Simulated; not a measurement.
**ScAs: Boltzmann equation against the high-temperature formula — the program, plane waves and PAW**

Space group Fm-3m (No. 225), 2 atoms in the cell of the first input below: a = 3.825 Å, b = 3.825 Å, c = 3.825 Å, α = 60.00°, β = 60.00°, γ = 60.00°.

The cell was built from a prototype of a structure type listed for this compound, relaxed without spin–orbit coupling to zero pressure (pressure 0.0 GPa with this functional, without spin–orbit coupling). Functional: PBEsol.

Input:

```yaml
crystal:
  lattice:
    - [0.0, 2.7049630061, 2.7049630061]
    - [2.7049630061, 0.0, 2.7049630061]
    - [2.7049630061, 2.7049630061, 0.0]
  atoms:
    - { symbol: Sc, position: [0.5, 0.5, 0.5] }
    - { symbol: As, position: [0.0, 0.0, 0.0] }
basis:
  ecutwfc: 420
  ecutrho_ratio: 4
kpoints:
  mp_grid: { grid: [12, 12, 12] }
hamiltonian:
  xc: pbesol
scf:
  occupations: { method: methfessel_paxton, width: 0.2 }
output: {}
phonons:
  supercell: [2, 2, 2]
  qpath:
    path:
      - [[0.0, 0.0, 0.0], [0.5, 0.0, 0.5], [0.625, 0.25, 0.625]]
      - [[0.375, 0.375, 0.75], [0.0, 0.0, 0.0], [0.5, 0.5, 0.5], [0.5, 0.25, 0.75], [0.5, 0.0, 0.5]]
    npoints: 6
  electrical_resistivity: { mesh: [24, 24, 24], temperatures: [50, 100, 200, 300, 500] }
  superconductivity: { mesh: [24, 24, 24], eliashberg_equations: false }
```

```bash
dft run input.yaml --threads 8 --pin off --max-ram 15360MiB --backend cpu --events-out ev --progress --plain --runs-dir out
```

Time: 63 s on 8 threads of Arm Neoverse V1, with other jobs on the host, peak memory 2.5 GiB.

λ_tr,xx from the finest mesh down: 0.127, 0.121, 0.112. The next coarser mesh moves the resistivity at 300 K by 8 % along the axis that moves most.

The run gives λ_tr,xx = 0.127 and a Drude plasma energy ħω_p,xx = 3.13 eV.

Estimate the resistivity along x at 300 K from the high-temperature formula.

ħ/τ = 2π λ_tr k_B T = 0.0206 eV and ρ = 1/(ε0 ω_p² τ) = 15.63 μΩ cm. The Boltzmann solution gives 14.17 μΩ cm, so the estimate is 10 % high.

```tsv
T (K)	ρ_xx (μΩ cm)	ρ_zz (μΩ cm)	formula, xx	R_H, field along x, y or z (10⁻¹¹ m³/C)
50	0.31	0.31	2.61	46.4
100	2.26	2.26	5.21	44.7
200	8.36	8.36	10.42	20.9*
300	14.17	14.17	15.63	16*
500	25.07	25.07	26.06	14.4*
```

A star marks Hall coefficients that aren't converged: the next coarser mesh moves them by over a fifth (field along z at 300 K: 16.00 against 10.52). At 300 K the next coarser mesh moves R_H by up to 34 %.

At 50 K the solution is 0.12 times the linear formula, and at 500 K 0.96 times. The formula is meant for temperatures above the phonon energies and for bands that vary little within k_B T.

Caveats: few states lie at the Fermi level, as in a semimetal, so the smearing of 0.2 eV and the mesh draw its small Fermi surface poorly; in a semimetal R_H is a small difference of electron and hole terms, so even its sign is unsure; not converged in the fine mesh; small supercell, couplings not converged in it.

The Boltzmann resistivity lies below the linear formula at every temperature and approaches it steadily on heating, from 0.12 times the formula at 50 K to 0.96 times at 500 K. This is the usual freeze-out of phonon scattering. The formula assumes classical phonon populations proportional to temperature, whereas on cooling the modes that can scatter carriers across or between Fermi pockets become exponentially rare, and the long-wavelength acoustic phonons that remain deflect carriers only weakly. The small remaining gap at the highest temperature probably combines residual quantum corrections with the variation of the bands within the thermal window. The equal xx and zz values follow from cubic symmetry.

In a stoichiometric semimetal electrons and holes balance, so the Hall coefficient reflects their relative mobilities and can't be inverted to a carrier density with a one-band formula. Because both resistivities rest on the same electronic bands and electron–phonon couplings, their convergence at high temperature supports the formula's limiting behaviour, not the absolute resistivity of ScAs.
